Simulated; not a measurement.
Molecular dynamics on a 2×3×1 supercell (24 atoms) of MgO (NiAs type), relaxed with r2SCAN. Forces come from PBEsol in a PAW code: a Nosé-Hoover thermostat at fixed volume, 1000 K, steps of 2 fs. Classical nuclei, no spin polarisation; a few dozen steps show the first response, not equilibrium. The structure comes from a prototype and may be hypothetical.

```yaml
crystal:
  lattice:
    - [5.8461105929, 0.0, 0.0]
    - [-4.3845829447, 7.5943204302, 0.0]
    - [0.0, 0.0, 5.0921016473]
  atoms:
    - { symbol: Mg, position: [0.0, 0.0, 0.0] }
    - { symbol: Mg, position: [0.0, 0.0, 0.5] }
    - { symbol: O, position: [0.1666666667, 0.2222222222, 0.25] }
    - { symbol: O, position: [0.3333333333, 0.1111111111, 0.75] }
    - { symbol: Mg, position: [0.0, 0.3333333333, 0.0] }
    - { symbol: Mg, position: [0.0, 0.3333333333, 0.5] }
    - { symbol: O, position: [0.1666666667, 0.5555555556, 0.25] }
    - { symbol: O, position: [0.3333333333, 0.4444444444, 0.75] }
    - { symbol: Mg, position: [0.0, 0.6666666667, 0.0] }
    - { symbol: Mg, position: [0.0, 0.6666666667, 0.5] }
    - { symbol: O, position: [0.1666666667, 0.8888888889, 0.25] }
    - { symbol: O, position: [0.3333333333, 0.7777777778, 0.75] }
    - { symbol: Mg, position: [0.5, 0.0, 0.0] }
    - { symbol: Mg, position: [0.5, 0.0, 0.5] }
    - { symbol: O, position: [0.6666666667, 0.2222222222, 0.25] }
    - { symbol: O, position: [0.8333333333, 0.1111111111, 0.75] }
    - { symbol: Mg, position: [0.5, 0.3333333333, 0.0] }
    - { symbol: Mg, position: [0.5, 0.3333333333, 0.5] }
    - { symbol: O, position: [0.6666666667, 0.5555555556, 0.25] }
    - { symbol: O, position: [0.8333333333, 0.4444444444, 0.75] }
    - { symbol: Mg, position: [0.5, 0.6666666667, 0.0] }
    - { symbol: Mg, position: [0.5, 0.6666666667, 0.5] }
    - { symbol: O, position: [0.6666666667, 0.8888888889, 0.25] }
    - { symbol: O, position: [0.8333333333, 0.7777777778, 0.75] }
kpoints:
  mp_grid: { grid: [4, 2, 4] }
hamiltonian:
  xc: pbesol
scf:
  occupations: { method: fermi_dirac, width: 0.086 }
md:
  ensemble: nvt_nose_hoover
  temperature: 1000
  timestep: 2.0
  n_steps: 30
  initial_velocities: maxwell_boltzmann
  seed: 3510
```

Run as `dft run input.yaml --threads 4 --pin off --max-ram 3686MiB --backend cpu --events-out ev --progress --plain --runs-dir out`. It ended after 7.6 min on 4 threads of Arm Neoverse N1 (shared host); peak host memory 1.2 GiB.

```
step  t (fs)  T (K)  free energy F from step 0 (meV/atom)  kinetic energy (meV/atom)  largest force (eV/Å)
   0       0   1000                                   0.0                      123.9                  0.00
   1       2    977                                   2.9                      121.0                  0.50
   2       4    909                                  11.4                      112.6                  0.97
   3       6    805                                  24.4                       99.7                  1.42
   4       8    676                                  40.4                       83.7                  1.84
   5      10    537                                  57.9                       66.5                  2.22
   6      12    402                                  74.8                       49.8                  2.53
   7      14    286                                  89.3                       35.4                  2.76
   8      16    201                                  99.9                       24.9                  2.92
   9      18    155                                 105.7                       19.2                  2.98
  10      20    149                                 106.4                       18.5                  2.96
  11      22    181                                 102.5                       22.4                  2.87
  12      24    241                                  95.1                       29.8                  2.71
  13      26    318                                  85.7                       39.4                  2.50
  14      28    400                                  75.6                       49.6                  2.26
  15      30    477                                  66.3                       59.1                  2.01
  16      32    541                                  58.8                       67.0                  1.76
  17      34    587                                  53.7                       72.7                  1.71
  18      36    614                                  50.9                       76.1                  1.80
  19      38    624                                  50.3                       77.3                  1.86
  20      40    621                                  51.4                       76.9                  1.88
  21      42    608                                  53.7                       75.3                  1.85
  22      44    589                                  56.6                       73.0                  1.83
  23      46    570                                  59.7                       70.6                  2.08
  24      48    551                                  62.7                       68.3                  2.28
  25      50    535                                  65.3                       66.3                  2.46
  26      52    524                                  67.4                       64.9                  2.59
  27      54    517                                  68.9                       64.0                  2.64
  28      56    515                                  69.9                       63.7                  2.59
  29      58    517                                  70.2                       64.1                  2.43
```

The temperature starts at 1000 K, is lowest at step 10 (149 K, 20 fs) and ends at 517 K. The thermostat hasn't had time to restore it. The atoms start on their lattice sites with kinetic energy alone, so much of it first passes into potential energy. By the last step the atoms have moved 0.13 Å in the root mean square, the drift of the whole cell taken out, 0.24 Å at most. The job's limit cut the run after 29 of 30 steps.

Positions (Å) and forces (eV/Å) at step 29:
```
Mg   0.009   0.008  -0.084    -0.713  -0.052   2.123
Mg  -0.087   0.032   2.631     0.771  -0.553  -1.831
O   -0.004   1.656   1.266    -0.335   0.603   0.354
O    1.444   0.948   3.906    -0.814  -0.989  -1.133
Mg  -1.532   2.618   0.059     0.519  -1.323  -0.645
Mg  -1.401   2.523   2.578    -0.633  -0.256   0.074
O   -1.416   4.200   1.161     0.054   0.418   1.410
O   -0.008   3.372   3.789     0.318   0.430   0.268
Mg  -2.973   5.096   0.097     0.923   0.030  -0.287
Mg  -2.884   4.976   2.615     0.428   0.768   0.244
O   -3.010   6.747   1.355     0.709   0.181  -0.800
O   -1.349   5.986   3.785    -0.596  -0.699  -0.321
Mg   2.780   0.031  -0.176     1.604  -0.446   0.675
Mg   2.939   0.000   2.312    -0.106  -0.890   1.557
O    2.827   1.648   1.384     0.800   1.009  -1.408
O    4.385   0.912   3.846     0.096  -0.729  -0.276
Mg   1.470   2.474   0.031    -0.179   0.720   0.125
Mg   1.422   2.527   2.553     0.487   0.035   0.402
O    1.612   4.304   1.380    -1.754  -1.520  -0.719
O    2.958   3.265   3.852    -0.400   1.173  -0.079
Mg   0.065   5.034  -0.032    -0.313   0.485   0.279
Mg   0.007   5.059   2.547     0.369   0.281  -0.494
O    0.008   6.694   1.199    -0.147   0.484   0.391
O    1.603   5.830   3.845    -1.090   0.841   0.092
```
